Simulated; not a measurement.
# Strain and the gap of ZrS₂ (2H monolayer)

ZrS₂ (2H monolayer), relaxed with r2SCAN in a PAW code. In-plane lattice: a = 3.578 Å, b = 3.578 Å, γ = 120.0°; thickness between the outer nuclei 3.13 Å. Zr is surrounded by 6 S at 2.59 Å; S is surrounded by 3 Zr at 2.59 Å.

The axes x, y and z are those of this cell:
```xyz
3
Lattice="3.5778 0.0000 0.0000 -1.7889 3.0984 0.0000 0.0000 0.0000 30.9316" Properties=species:S:1:pos:R:3 pbc="T T F"
Zr    0.0000    2.0656    9.0000
S     1.7889    1.0328   10.5630
S     1.7889    1.0328    7.4370
```
Two periodic directions, a and b.

Unstrained: PBE gives an indirect gap of 0.964 eV, from Γ–K (0.36 of the way from Γ) to Γ–M (0.76 of the way from Γ); the least direct gap is 1.160 eV at Γ–K (0.60 of the way from Γ). With r2SCAN the valence top lies at Γ–K (0.36 of the way from Γ) and the conduction bottom at Γ–M (0.76 of the way from Γ), 1.270 eV higher; the smallest vertical gap, at Γ–K (0.60 of the way from Γ), is 1.459 eV. HSE06 gives an indirect gap of 1.804 eV, from Γ–K (0.36 of the way from Γ) to Γ–M (0.76 of the way from Γ); the least direct gap is 2.070 eV at Γ–K (0.60 of the way from Γ). Meshes: PBE 12×12×1, r2SCAN 12×12×1, HSE06 6×6×1. Strains are changes of length per length. After each strain the atoms were relaxed again with r2SCAN within the symmetry that the strain leaves, so tilts or polar shifts that break it weren't tested; points keep the names that they have in the unstrained zone. The cell comes from a prototype generator: it can be a known phase or a hypothetical one. Spin polarisation is off.

Changes of the least gap in eV (an overlap counts as a negative gap):
```tsv
strain	area change (%)	space group	PBE	r2SCAN	HSE06	energy rise, r2SCAN (meV/atom)
in-plane biaxial -1.5 %	-3.0	–	+0.011	+0.013	+0.003	6.6
uniaxial +5.0 % along x	+5.0	–	-0.110	-0.123	-0.094	24.4
in-plane biaxial -2.5 %	-4.9	–	+0.009	+0.013	-0.008	18.8
in-plane biaxial +2.5 %	+5.1	–	-0.046	–	-0.036	–
```

In-plane biaxial -1.5 %. HSE06: the gap goes from 1.804 to 1.807 eV (+0.003 eV); the edges go from Γ–K (0.36) → Γ–M (0.76) to Γ–K (0.36) → Γ–M (0.75). Stress change with r2SCAN, compression positive: xx +2.01, yy +2.01 N/m.

Uniaxial +5.0 % along x, other directions held. HSE06: the gap goes from 1.804 to 1.710 eV (-0.094 eV); the edges go from Γ–K (0.36) → Γ–M (0.76) to (-0.115, 0.234, 0) → (0.344, 0.078, 0). Stress change with r2SCAN, compression positive: xx -4.01, yy -1.66 N/m.

In-plane biaxial -2.5 %. HSE06: the gap goes from 1.804 to 1.796 eV (-0.008 eV); the edges go from Γ–K (0.36) → Γ–M (0.76) to Γ–K (0.34) → Γ–M (0.75). Stress change with r2SCAN, compression positive: xx +3.45, yy +3.45 N/m.

In-plane biaxial +2.5 %. HSE06: the gap goes from 1.804 to 1.768 eV (-0.036 eV); the edges go from Γ–K (0.36) → Γ–M (0.76) to Γ–K (0.34) → Γ–M (0.77). Stress change with PBE, compression positive: xx -2.68, yy -2.68 N/m.

Where an edge lies off the special points, it is a point of the mesh or the k point where a search put PBE's edge or least direct gap, reused for the other functionals, whose own edges may lie a little apart.

Coordinates of k points refer to the reciprocal vectors of the primitive cell of the runs.

The meshes of the hybrids are coarse, so their gaps aren't converged to the digits shown.

For some runs the program warns that the potential is rough where the density is thin, which bears on empty states near the vacuum.

Wall times with 3 atoms in the input: PBE single point (5 runs), 4 to 8.3 s each; r2SCAN single point (4 runs), 9.1 to 21 s each; HSE06 single point (5 runs), 1.8 to 4.3 min each. They ran on 4 threads of Arm Neoverse V1. Launch command: `dft run input.yaml --threads 4 --pin off --max-ram 5529MiB --backend cpu --events-out ev --progress --plain --runs-dir out`. Each time covers all that its run computed. The hosts were shared, so the times are rough. The program was a development build.
